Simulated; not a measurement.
The calculation used DFT PBE, scalar-relativistic, plane waves, PAW. Settings: cutoff 420 eV, Γ-centred meshes spaced at most about 0.3 Å⁻¹ (2π included), Gaussian smearing. No spin polarisation.

Temperature and zero-point effects are left out.

Question: Order these relaxed structures of SnBi₂O₅ by energy, lowest first, with the energy over the lowest of them.
A.

```xyz
8
Lattice="1.9124 1.1041 8.9185 -1.9124 1.1041 8.9185 0.0000 -2.2083 8.9185" Properties=species:S:1:pos:R:3 pbc="T T T"
Sn    0.0000    0.0000    0.0000
Bi    0.0000    0.0000   20.7917
Bi    0.0000    0.0000    5.9638
O     0.0000    0.0000    8.2597
O     0.0000    0.0000   24.5886
O     0.0000    0.0000    2.1669
O     0.0000    0.0000   18.4959
O     0.0000    0.0000   13.3778
```

B.

```xyz
16
Lattice="2.0849 -6.2013 0.0000 2.0849 6.2013 0.0000 0.0000 0.0000 10.7378" Properties=species:S:1:pos:R:3 pbc="T T T"
Sn    2.0849    4.0898    2.6845
Sn    2.0849   -4.0898    8.0534
Bi    2.0849   -4.4786    4.6118
Bi    2.0849   -4.4786    0.7571
Bi    2.0849    4.4786    9.9808
Bi    2.0849    4.4786    6.1260
O     2.0849    2.7503    4.4412
O     2.0849    5.4781    4.1690
O     2.0849    2.7503    0.9277
O     2.0849    5.4781    1.1999
O     2.0849   -2.6613    2.6845
O     2.0849   -2.7503    9.8101
O     2.0849   -5.4781    9.5379
O     2.0849   -2.7503    6.2967
O     2.0849   -5.4781    6.5688
O     2.0849    2.6613    8.0534
```

Answer: B (0 meV/atom), A (98 meV/atom). Forms: B Cmcm; A R-3m. Counting O atoms around Bi and Sn (those within 1.25 times the shortest such distance or 1.15 times the sum of covalent radii, 1.27 where that leaves under three; a plus sign parts nearer from farther groups): B has Sn 6, Bi 6; A has Sn 8, Bi 4+3. Both come from invented guesses.

Spin–orbit coupling, which can matter for Bi, is left out. Cells relaxed within their symmetry can be saddle points. Some types were kept out of the candidates beforehand, so the set may lack a known form.
